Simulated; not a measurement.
The guess for SiSn5 was made by a generator: species swapped into a database cell of Mg5Cu (P-62m, No. 189), with Sn on the Mg sites and Si on the Cu sites. Lengths were set from tabulated atomic sizes, so they are only a guess.

Space group P-62m (No. 189). a = 6.202 Å, b = 6.202 Å, c = 5.700 Å, α = 90.00°, β = 90.00°, γ = 120.00°
```
atom  site  symmetry       x       y       z
  Si    1b      -62m  0.0000  0.0000  0.5000
  Sn    2d      -6.. 0.6667  0.3333  0.5000
  Sn    3f       m2m  0.3166  0.0000  0.0000
```

The calculation used an electronic-structure code, DFT PBE, scalar-relativistic, plane waves, PAW. Cutoff 420 eV, Gaussian smearing, Γ-centred meshes. Cell and atoms relax first on a coarse mesh, the cell is then made exact in the group found at 0.06 to 0.08 Å, and last on a converged mesh; the steps can't lower the symmetry of their start. No spin polarisation.

A guess keeps its type if space group and coordination stay and the shape of the cell changes little (axis ratios within about 15 %, angles within 6°); the volume may change.

Problem. Will the relaxed cell still be of the starting type?

Solution. It keeps its type. The symmetry stays P-62m (No. 189). The volume per atom shrinks by 18.3 %, from 31.6 to 25.9 Å³. The shortest distance goes from 3.40 Å (Sn–Sn) to 3.19 Å (Sn–Sn). The ratio c/a of the conventional cell changes by a factor of 1.05. Counting neighbours within 15 % of an atom's shortest distance, the start has Si 12, Sn 12 and the end Si 12, Sn 12.

The last run used a 6×6×6 mesh for its 6-atom cell and Gaussian smearing of 0.10 eV. Symmetry constrained the relaxation, so the result can be a saddle point. Another cell of the same search, in P-3m1, lies 109 meV/atom lower, so this cell isn't the stable form at this level.

Timing: 3 of the runs behind this (PBE cell relaxation; inputs of 6 to 12 atoms) took 6.3 s to 2.1 min of wall time each, on one thread of AMD EPYC 9R45 (Zen 5). Launch command: `dft run input.yaml --threads 1 --pin off --max-ram 2560MiB --backend cpu --events-out ev --progress --plain --runs-dir out`. The hosts were shared, and the program was a development build.
